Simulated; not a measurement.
What settings do to one calculation: H started on a S site next to a Zn vacancy in wurtzite ZnS, 15 atoms, charge +1

unnamed code (PAW, plane waves), atoms fixed. The base input:

```yaml
crystal:
  lattice:
    - [7.564494, 0.000000, 0.000000]
    - [0.000001, 6.551044, 0.000000]
    - [0.000000, 0.000000, 6.207643]
  atoms:
    - { symbol: Zn, position: [0.989339, 0.347288, 0.980705] }
    - { symbol: Zn, position: [0.266782, 0.838545, 0.968343] }
    - { symbol: Zn, position: [0.743195, 0.837912, 0.995419] }
    - { symbol: Zn, position: [0.249597, 0.176803, 0.476366], spin: 0.286 }
    - { symbol: Zn, position: [0.011295, 0.686020, 0.497830] }
    - { symbol: Zn, position: [0.752543, 0.175570, 0.504401], spin: 0.286 }
    - { symbol: Zn, position: [0.508788, 0.653170, 0.542952], spin: 0.286 }
    - { symbol: S, position: [0.984781, 0.352191, 0.377476] }
    - { symbol: S, position: [0.263000, 0.815744, 0.385721] }
    - { symbol: S, position: [0.756989, 0.844852, 0.359745] }
    - { symbol: S, position: [0.252602, 0.177456, 0.895062], spin: 0.286 }
    - { symbol: S, position: [0.991709, 0.667475, 0.861333] }
    - { symbol: S, position: [0.758300, 0.172183, 0.888253], spin: 0.286 }
    - { symbol: S, position: [0.519003, 0.680033, 0.900160], spin: 0.286 }
    - { symbol: H, position: [0.496868, 0.339155, 0.365743], spin: 0.286 }
kpoints:
  mp_grid: { grid: [2, 2, 2], shift: [0.5, 0.5, 0.5] }
hamiltonian:
  xc: pbesol
total_charge: 1
magnetization:
  spin_polarized: true
scf:
  occupations: { method: fermi_dirac, width: 0.01 }
output:
  forces: true
  eigenvalues: true
  populations: true
  charged_corrections: { epsilon: 8.3 }
```

Command:

```sh
dft run in.yaml --threads 7 --pin off --max-ram 13300MiB --runs-dir r --events-out ev --progress --plain
```

It converged in 25 iterations and 9.7 s of wall time on 7 threads of a Neoverse-V2 processor, on a host shared with other runs; peak host memory 1.2 GiB; largest force component 1.73 eV/Å. The cutoff was the default, 420 eV. The base isn't a converged reference: it has few k points, and its atoms are unrelaxed. Each run below changes the keys shown and caps the iterations.

| run | changed | ending | iterations | free energy less the base (meV per atom) | rms change of forces (eV/Å) | change of pressure (GPa) | wall time (s, shared host) |
| --- | --- | --- | --- | --- | --- | --- | --- |
| 1 | width 0.03 eV, n_extra_bands 60, max_iter 100 | converged | 27 | -1.6 | 0.063 | – | 11 CPU |
| 2 | max_iter 2, dispersion d4, dr2_threshold 0.0001 | not converged | – | – | – | – | – |
| 3 | mixing algorithm broyden, mixing beta 0.2, max_iter 50 | converged | 28 | 0.0 | 0.000 | – | 8.9 CPU |
| 4 | accuracy high, max_iter 60 | converged | 25 | 0.0 | 0.000 | – | 8.5 CPU |
| 5 | mixing beta 0.03, max_iter 90 | converged | 45 | -0.3 | 0.079 | – | 13 CPU |
| 6 | max_iter 14, xc_grid 3 (2 is the default), k points a 1×1×2 mesh centred on Γ | not converged | – | – | – | – | – |

Task: Which changes leave the result alone, and which of the same physical model moves the forces most?

Result: The forces move by under 0.002 eV/Å in runs 3, 4. Run 5 (mixing beta 0.03, max_iter 90) moves them most among the runs with the same functional, charge and dispersion term, by 0.079 eV/Å.

Task: Why did some runs give no result?

Result: - run 2: did not converge after 2 iterations: dr2 = 2.26e0 (threshold 1.00e-4), under the density mixer `msr1`, which `scf.mixing.algorithm: auto` chose by the deck's other keys (type `scf.mixing.algorithm: msr1` to keep it);
- run 6: did not converge after 14 iterations: dr2 = 8.58e-7 (threshold 1.00e-7), under the density mixer `msr1`, which `scf.mixing.algorithm: auto` chose by the deck's other keys (type `scf.mixing.algorithm: msr1` to keep it);
